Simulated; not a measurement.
# Relaxing beryllium (beta-Sn type)

The calculation used DFT, RPBE, plane waves (420 eV) with PAW, scalar-relativistic. (PAW data from PBE, frozen cores regenerated.)

k-point mesh 16×16×11, Fermi-Dirac smearing 0.1 eV, no spin polarisation. Cell and atoms relax.

Starting structure:

```
Be
1.0
    -1.98325    1.98325    1.08285
     1.98325   -1.98325    1.08285
     1.98325    1.98325   -1.08285
Be
2
Direct
  0.00000 0.00000 0.00000
  0.75000 0.25000 0.50000
```

Task: What cell does the relaxation end in?

Result: P6_3/mmc with a = 2.285 Å, c = 3.589 Å (c/a = 1.571); 8.12 Å³ per atom against 8.52 at the start (-4.7 %).

The cell has left the beta-Sn structure type; it ends in P6_3/mmc.

Task: How much energy does the relaxation gain?

Result: 771.4 meV per atom.

Path of the relaxation (the plane waves are chosen anew near the end, which can shift the energy a little):

```
step  E − E(final) (meV/atom)  V (Å³/atom)  P (GPa)  max force (eV/Å)
   0                   771.39        8.518    10.77             0.004
   1                   720.81        8.975     5.66             0.033
   2                   696.70        9.428     1.69             0.055
   3                   672.88        9.671    -0.85             0.096
   4                   618.28        9.723    -2.53             0.145
   5                   529.47        9.623    -4.07             0.171
   6                   427.34        9.303    -4.11             0.181
   7                   315.48        8.927    -3.56             0.172
   8                   196.91        8.535    -2.49             0.150
   9                    92.60        8.139     0.57             0.167
  10                    26.93        7.891     3.24             0.163
  11                     8.22        8.023     0.99             0.014
  12                     7.83        8.073     0.17             0.001
  13                     7.83        8.084     0.01             0.000
  14                     0.17        8.084     0.50             0.004
  15                     0.01        8.114     0.03             0.000
  16                     0.01        8.116     0.00             0.000
  17                     0.00        8.116     0.00             0.000
```

The k-point mesh keeps fewer symmetry operations than the starting structure has, so the cell can leave it.

Cost: the RPBE relaxation behind this (2 atoms in its input) took 76 s of wall time on 2 threads (processor not recorded). The program was a development build.
